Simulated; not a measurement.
# LuAsO4: Quadrupolar parameters

The cell is a structure deposited in the COD, its atoms then relaxed with PBE in this cell.

```cif
data_LuAsO4
_symmetry_space_group_name_H-M 'I4_1/amd:1'
_symmetry_Int_Tables_number 141
_cell_length_a 6.9490
_cell_length_b 6.9490
_cell_length_c 6.2270
_cell_angle_alpha 90.000
_cell_angle_beta 90.000
_cell_angle_gamma 90.000
loop_
_atom_site_label
_atom_site_type_symbol
_atom_site_symmetry_multiplicity
_atom_site_Wyckoff_symbol
_atom_site_fract_x
_atom_site_fract_y
_atom_site_fract_z
Lu Lu 4 a 0.0000 0.5000 0.2500
As As 4 b 0.0000 0.0000 0.5000
O O 16 h 0.0000 0.1842 0.3210
```

One atom of each set is listed; the run and its k-mesh use a cell of 12 atoms with edges of 5.82, 5.82, 5.82 Å.

Level of theory: DFT, PBE, plane waves and PAW, with spin–orbit coupling, 420 eV cutoff, Γ-centred 5×5×5 k-points, Fermi–Dirac smearing 0.02 eV.

C_Q = eQV_zz/h, which is 24.18 MHz for Q = 1 b and V_zz = 10²¹ V/m²; η = (V_xx − V_yy)/V_zz.

¹⁷⁵Lu: I = 7/2, Q = 3490 mb; As-75: I = 3/2, Q = 311.0 mb; O-17: I = 5/2, Q = -25.58 mb. Quadrupole moments are those of Pyykkö's year-2017 table.

```
site  atoms                          first shell  V_zz (10²¹ V/m²)     η  C_Q (MHz)
  Lu      2                   8 O at 2.24–2.37 Å              2.88  0.00        243
  As      2                        4 O at 1.70 Å             -3.05  0.00      -23.0
   O      8  1 As at 1.70 Å, 2 Lu at 2.24–2.37 Å             12.86  0.16      -7.95
```

An axis of threefold or higher order runs through Lu and As, so V_zz lies along it and η is zero. At O V_zz points along its shortest bond, to As (within 5°).

At this cell the PBE pressure is 5 GPa, so with PBE the cell would grow if it were relaxed.

The run took 4.7 min of wall time (4.7 min of CPU time) and 1.3 GiB at its peak, on 1 thread of Intel Xeon Processor @ 2.50GHz (Skylake/Cascade Lake) (x86_64; 62 cores open to the job, memory cap 3.0 GiB, no GPU), a shared host with a load of 0.9 a core.
